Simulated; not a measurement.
# LaI2: single point, PBE (computed with an electronic-structure code, plane waves, PAW)

Run with:

```bash
dft run input.yaml --threads 4 --pin off --max-ram 6144MiB --backend cpu --events-out ev --progress --plain --runs-dir out
```

Input file:

```yaml
crystal:
  lattice:
    - [-2.2222711451, 2.2222711451, 5.4391028855]
    - [2.2222711451, -2.2222711451, 5.4391028855]
    - [2.2222711451, 2.2222711451, -5.4391028855]
  atoms:
    - { symbol: La, position: [0.0, 0.0, 0.0] }
    - { symbol: I, position: [0.3353, 0.3353, 0.0] }
    - { symbol: I, position: [0.6647, 0.6647, 0.0] }
basis:
  ecutwfc: 420
  ecutrho_ratio: 4
kpoints:
  mp_grid: { grid: [8, 8, 8] }
hamiltonian:
  xc: pbe
scf:
  occupations: { method: gaussian, width: 0.05 }
output:
  forces: true
  stress: true
  eigenvalues: true
```

Question: What does this run give?

Answer: gap on the mesh zero (metallic on this mesh); pressure -2.2 GPa; diagonal stress -2.9, -2.9, -0.8 GPa.

Output (shortened):

```
Engine: dft, x86_64-unknown-linux-gnu
Crystal: 3 atoms, lattice volume = 107.444 Å³
Basis set: ecut = 420 eV, 2131 PW (Γ), exchange–correlation on 90×90×90 points (8 copies of the dense FFT grid, shifted against one another)
Bands: 27, of which v1, the nominal top of the filled ones, is band 23 counted from 1 (22 counted from 0)
Symmetry: 16 space group operations
Space group: I4/mmm (ITA 139), of the structure as read, at distance tolerance 4.8e-5 Å
k-points: 59 of 512
Initial wavefunctions: pseudopotential atomic-orbital guess
Functional: x = pbe(κ = 0.804, μ = 0.2195149727645171), c = pbe(β = 0.06672455060314922)
[…]
SCF iter   6: F=—  HF=-21279.414761 eV  |F-HF|=—  |Δ(HF+E_count)|=   6.14e-6  Δρ=3.64e-5  dr2=2.41e-6  ethr=3.60e-8  ⟨swp⟩=2.0  Hψ=2943  notcnv=0
SCF iter   7: F=—  HF=-21279.414761 eV  |F-HF|=—  |Δ(HF+E_count)|=   2.12e-7  Δρ=1.26e-5  dr2=2.85e-7  ethr=5.35e-9  ⟨swp⟩=3.1  Hψ=3135  notcnv=0
SCF iter   8: F=-21279.414762 eV  HF=-21279.414762 eV  |F-HF|=2.62e-8  |Δ(HF+E_count)|=   1.53e-7  Δρ=5.90e-6  dr2=5.36e-8  ethr=2.22e-10  ⟨swp⟩=7.8  Hψ=7934  notcnv=0
SCF 1 converged in 8 iterations: F = -21279.414762 eV  dr2 = 5.36e-8
  greatest PAW one-centre occupation: 0.999 electrons in one spin orbital (limit 2), on the I atom at site 2 (counted from 0), in its partial waves of l = 2
SCF converged after 8 iterations
Free energy (F): -21279.414762 eV
Harris-Foulkes:  -21279.414762 eV  (|F-HF|=2.62e-8)
Internal energy: -21279.411819 eV  (E = F + TS)
E sigma→0 (E₀):  -21279.413290 eV
Entropy (-TS):   -0.002942 eV (-0.981 meV/atom)
Fermi energy:    10.742901 eV
--- Forces (eV/Å), atoms counted from 1 ---
  atom   1  La     0.00000000     0.00000000     0.00000000
  atom   2  I     -0.00000000     0.00000000     0.66426133
  atom   3  I      0.00000000     0.00000000    -0.66426133
--- Stress (GPa, compression-positive) ---
       -2.933688       0.000000       0.000000
        0.000000      -2.933688       0.000000
        0.000000       0.000000      -0.809053
  P = ⅓ Tr σ = -2.2255 GPa (-22.255 kbar)
```

Time: 3.4 s on 4 threads of Intel(R) Xeon(R) 6975P-C (Granite Rapids), with other jobs on the host, peak memory 0.6 GiB.

Caveats: spin–orbit coupling is left out; the cell was built on a prototype listed for this compound, which may not be its ambient form.
